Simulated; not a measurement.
## Structure optimisation: manganese, fcc

All numbers below come from an electronic-structure code, DFT, LDA (PW92), plane waves (420 eV) with PAW, scalar-relativistic. (PAW data from PBE, frozen cores regenerated.)

k-point mesh 15×15×15, Fermi-Dirac smearing 0.1 eV, no spin polarisation. Cell and atoms relax.

Starting structure:

```yaml
crystal:
  lattice:
    - [0.0, 1.8043883278, 1.8043883278]
    - [1.8043883278, 0.0, 1.8043883278]
    - [1.8043883278, 1.8043883278, 0.0]
  atoms:
    - { symbol: Mn, position: [0.0, 0.0, 0.0] }
hamiltonian:
  xc: lda
  pseudopotentials:
    kind: paw
    paw:
      Mn: "pseudopotentials/Mn.paw"
basis:
  ecutwfc: 420
  fft_grid_basis: typed
kpoints:
  mp_grid: { grid: [15, 15, 15], shift: [0, 0, 0] }
magnetization:
  spin_polarized: false
scf:
  occupations: { method: fermi_dirac, width: 0.1 }
relax:
  max_steps: 60
  f_tol: 0.01
  cell: {}
```

**Question.** The pressure at the start is -35.8 GPa. By how much does the volume change?

**Answer.** From 11.75 to 10.09 Å³ per atom, -14.1 %. The final cell has a = 3.430 Å.

**Question.** How much energy does the relaxation gain?

**Answer.** 213.6 meV per atom.

Spin polarisation is off here; a magnetic state may lie lower.

The run behind this took 3.8 s of wall time on 2 threads (processor not recorded). The program was a development build.
